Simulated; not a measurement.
**Al started on an O site next to O started in the widest void in cubic perovskite SrHfO3, 41 atoms, charge +2**

All numbers come from an electronic-structure code (PAW, plane waves, no spin–orbit coupling) at the single k point (¼, ¼, ¼) without its symmetry partners. The atoms were relaxed with PBEsol in a fixed cell; other functionals are single points on those atoms unless said otherwise. The valence top and gap of the host come from its small cell on a dense mesh, with the band extrema sought between the mesh points, lined up by the mean potential, PBEsol gap 3.72 eV, HSE06 gap 5.38 eV. The charge correction uses an assumed dielectric constant of 26.

Relaxed structure:

```
CELL_PARAMETERS angstrom
8.21113 0.00000 0.00000
0.00000 8.21113 0.00000
0.00000 0.00000 8.21113
ATOMIC_POSITIONS crystal
Sr 0.99884 0.02055 0.99854
Sr 0.95781 0.97915 0.49990
Sr 0.01513 0.53948 0.99996
Sr 0.98999 0.51116 0.50023
Sr 0.51302 0.01021 0.00006
Sr 0.59600 0.00617 0.49866
Sr 0.51817 0.52789 0.99991
Sr 0.49861 0.49350 0.49991
Hf 0.24712 0.27793 0.23189
Hf 0.24676 0.27795 0.76868
Hf 0.25423 0.76510 0.25338
Hf 0.25389 0.76514 0.74694
Hf 0.75048 0.26403 0.24462
Hf 0.74986 0.26367 0.75472
Hf 0.75211 0.75109 0.24574
Hf 0.75147 0.75108 0.75399
O 0.27192 0.20136 0.00027
O 0.22624 0.80985 0.00022
O 0.26484 0.71105 0.50014
O 0.70086 0.26370 0.99968
O 0.78641 0.24840 0.49947
O 0.76962 0.73229 0.00000
O 0.74894 0.75626 0.50004
O 0.99775 0.30085 0.20627
O 0.99727 0.29899 0.79393
O 0.00178 0.72316 0.26536
O 0.00143 0.72481 0.73489
O 0.49107 0.22779 0.28853
O 0.49054 0.22867 0.71129
O 0.50132 0.79712 0.22975
O 0.50088 0.79504 0.77131
O 0.19485 0.01850 0.30914
O 0.19448 0.01855 0.69179
O 0.28127 0.51637 0.20197
O 0.27954 0.51630 0.79903
O 0.78023 0.00766 0.24022
O 0.77797 0.00730 0.75923
O 0.70495 0.50712 0.26352
O 0.70620 0.50674 0.73554
O 0.22087 0.29076 0.50012
Al 0.28229 0.07810 0.50062
```

Chemical potentials μ are those of reference phases of the elements at zero temperature by the same functional (the usual solids, diamond for C, grey Sn, and the molecules H2, N2, O2, F2, Cl2, Br2 and S8).

```tsv
functional	E(defect) − E(host) − Σ nμ + q·E_VBM (eV)	monopole (eV)	alignment (eV)	formation energy at E_F = VBM (eV)	moment (μB)	wall time, shared host
PBEsol	-3.08	0.38	-0.43	-3.13	1.0	3.4 min on 7 threads of Neoverse-V2 (relaxation)
HSE06	-4.68	0.38	-0.43	-4.73	1.0	5.1 min on 7 threads of Neoverse-V2
```

Question: How does the monopole term follow by hand for this cubic cell?

Answer: q²·α·e²/(4πε₀)/(2εL) with the Madelung constant α = 2.837 and e²/4πε₀ = 14.40 eV·Å: 4 × 2.837 × 14.40 / (2 × 26 × 8.211) = 0.38 eV.

HSE06 one-electron levels near the gap (the ten most localised at most), from the host's valence top, not corrected for the charge's images:

```tsv
level (eV)	spin	filling	atoms sharing it	element of the atom with most weight
-0.25	up	1.00	15.8	spread
-0.24	down	1.00	12.9	spread
-0.23	up	1.00	18.8	spread
-0.16	up	1.00	13.9	spread
-0.14	down	1.00	13.8	spread
-0.11	up	1.00	16.4	spread
-0.09	down	1.00	15.4	spread
0.04	up	1.00	9.4	O
0.05	down	1.00	9.5	O
3.31	up	1.00	4.2	Al
```

All elements are taken at their own reference at once; growth conditions shift these energies, within the limits that competing phases set.

The ideal cubic host may itself distort, and that gain is in these energies.

One k point and a cell of this size can leave errors of several tenths of an eV in such numbers.
